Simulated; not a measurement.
# MgIr₄C₃: from a guess to a relaxed structure

Theory: DFT PBE, scalar-relativistic, plane waves, PAW. Cutoff 420 eV, Gaussian smearing, Γ-centred meshes. Cell and atoms relax first on a coarse mesh, the cell is then made exact in the group found at 0.06 to 0.08 Å, and last on a converged mesh; the steps can't lower the symmetry of their start. No spin polarisation.

The cell of MgIr₄C₃ is invented: species swapped into a database cell of EuCu4P3 (P4/mmm, No. 123), with Mg on the Eu sites, Ir on the Cu sites and C on the P sites. Its size is a rough estimate.

Space group P4/mmm (No. 123). a = 3.755 Å, b = 3.755 Å, c = 6.884 Å, α = 90.00°, β = 90.00°, γ = 90.00°
```tsv
atom	site	symmetry	x	y	z
Mg	1b	4/mmm	0.0000	0.0000	0.5000
Ir	4i	2mm.	0.5000	0.0000	0.1741
C	1a	4/mmm	0.0000	0.0000	0.0000
C	2h	4mm	0.5000	0.5000	0.3508
```

Formation energies are uncorrected and refer to the elements' standard structures at the same level.

Q: Which structure results?

A: The symmetry stays P4/mmm (No. 123). The volume per atom shrinks by 2.9 %, from 12.1 to 11.8 Å³. The shortest distance goes from 2.05 Å (C–C) to 1.59 Å (C–C). Conventional cell: a = 3.824 Å, c = 6.444 Å. Around Mg lie 8 Ir at 2.65 Å and 8 C at 2.82 Å; around Ir lie 2 C at 2.18 Å, 2 C at 2.36 Å, 2 Mg at 2.65 Å and 5 Ir at 2.70–2.77 Å; C on a site of symmetry 4/mmm has 8 Ir at 2.36 Å; C on a site of symmetry 4mm is surrounded by 1 C at 1.59 Å, 4 Ir at 2.18 Å and 4 Mg at 2.82 Å.

```cif
data_structure
_symmetry_space_group_name_H-M 'P4/mmm'
_symmetry_Int_Tables_number 123
_cell_length_a 3.8236
_cell_length_b 3.8236
_cell_length_c 6.4437
_cell_angle_alpha 90.000
_cell_angle_beta 90.000
_cell_angle_gamma 90.000
_cell_volume 94.21
loop_
_atom_site_label
_atom_site_type_symbol
_atom_site_symmetry_multiplicity
_atom_site_Wyckoff_symbol
_atom_site_fract_x
_atom_site_fract_y
_atom_site_fract_z
_atom_site_occupancy
Mg1 Mg 1 b 0.00000 0.00000 0.50000 1
Ir1 Ir 4 i 0.50000 0.00000 0.21521 1
C1 C 1 a 0.00000 0.00000 0.00000 1
C2 C 2 h 0.50000 0.50000 0.37624 1
```

Q: How does it come out in energy, and is it a metal?

A: The formation energy is +0.67 eV/atom and the gap on the 8×8×6 mesh of the 8-atom cell is 0 eV (a metal).

It can't be a ground state, since the elements alone are lower.

The last run used Gaussian smearing of 0.10 eV. Spin–orbit coupling, which can matter for Ir, is left out. The reference form of C is held partly by dispersion forces, which this level lacks. Symmetry constrained the relaxation, so the result can be a saddle point. Another cell of the same search, in P4mm, lies 110 meV/atom lower, so this cell isn't the stable form at this level.

Wall time of the runs with 8 atoms in the input, where recorded: PBE single point, 14 s; PBE cell relaxation (3 runs), 31 s to 1.9 min each. They ran on one thread of Intel Xeon Platinum 8488C (Sapphire Rapids). Launch command: `dft run input.yaml --threads 1 --pin off --max-ram 2560MiB --backend cpu --events-out ev --progress --plain --runs-dir out`. The times give a sense of scale, and aren't a controlled comparison. The hosts were shared with other jobs. The program was a development build.
